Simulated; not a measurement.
The system is TiAs.

```
Ti As
1.0
     0.00000    2.88157    2.88157
     2.88157    0.00000    2.88157
     2.88157    2.88157    0.00000
Ti As
1 1
Direct
  0.00000 0.00000 0.00000
  0.75000 0.75000 0.75000
```

The cell was built by a generator and needn't be a form met in nature.

Program: an electronic-structure code. Alike in all runs: task single point; potentials or basis built-in PAW; no spin polarisation; cell as given; k mesh 4 × 4 × 4; cutoff (eV) 420; smearing fermi-dirac 0.05 eV; the mesh is coarse, so values aren't converged.

Task: Order these runs on this cell by their pressure, lowest first.
A. level HF
B. level PBE0
C. level B3LYP
D. level PBEsol0

Result: D (-3.9 GPa), B (-1.8 GPa), C (1.1 GPa), A (2.8 GPa).

Caveats: all runs use coarse meshes; the PAW data sets come from PBE, with cores solved anew for the run's functional, which leaves a small shift of forces and pressure; the thresholds are loose for stress.

Time and hardware: 4 timed runs behind this (inputs of 2 atoms) needed 7.5 to 18 s of wall time each, on 2 threads of AMD EPYC 7R13 (Zen 3) or Arm Neoverse V1, plus one NVIDIA H100 GPU for 3 of the runs. The hosts were shared, and the program was a development build.
